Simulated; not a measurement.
Set up this calculation, as the native input.

```
Task                : relaxation of cell and atoms
Functional          : PBE
Potentials or basis : built-in PAW
Cutoff              : 420 eV (not typed: the program's choice for these potentials)
k mesh              : 8 × 8 × 8
Occupations         : fermi-dirac, width 0.05 eV
Spin                : no spin polarisation
```

GaBi:

```
CELL_PARAMETERS angstrom
0.00000 2.99922 2.99922
2.99922 0.00000 2.99922
2.99922 2.99922 0.00000
ATOMIC_POSITIONS crystal
Ga 0.00000 0.00000 0.00000
Bi 0.50000 0.50000 0.50000
```

The cell was built by a generator and needn't be a form met in nature.

These files were run (other wordings do the same):

input.yaml

```yaml
crystal:
  lattice:
    - [0.0, 2.99922, 2.99922]
    - [2.99922, 0.0, 2.99922]
    - [2.99922, 2.99922, 0.0]
  atoms:
    - { symbol: Ga, position: [0.0, 0.0, 0.0] }
    - { symbol: Bi, position: [0.5, 0.5, 0.5] }
hamiltonian:
  xc: pbe
  pseudopotentials: { kind: paw }
kpoints:
  mp_grid: { grid: [8, 8, 8] }
scf:
  occupations: { method: fermi_dirac, width: 0.05 }
output:
  forces: true
  stress: true
  eigenvalues: true
relax:
  f_tol: 0.01
  max_steps: 40
  cell: { stress_tol: 0.05 }
```

Potentials or basis: built-in PAW.

Run with:

```bash
$ dft run input.yaml --threads 2 --pin off --max-ram 5632MiB --backend cpu --events-out ev --progress --plain --runs-dir out
```

Results of the run:

| Property | Result |
| --- | --- |
| Relaxed volume | 26.94 Å³/atom |
| Relaxed cell | a = 4.239 Å, b = 4.239 Å, c = 4.239 Å, α = 60.00°, β = 60.00°, γ = 60.00° |
| Space group after relaxing (to 0.05 Å) | Fm-3m (No. 225) |
| Energy gained by relaxing | 0.0 meV/atom |
| Ionic steps | 3 |
| Pressure after relaxing | 0.0 GPa |
| Band gap on the k mesh | none (metal or under the smearing width) |

Caveat: the plane-wave basis is chosen anew once the cell has moved, so the energies of steps on either side of that aren't comparable; spin-orbit coupling is left out, which moves the levels of the heavy elements.

Run time: 4.5 s on 2 threads of Intel(R) Xeon(R) Platinum 8259CL CPU @ 2.50GHz (Skylake/Cascade Lake), on a shared host, peak memory 0.42 GiB.
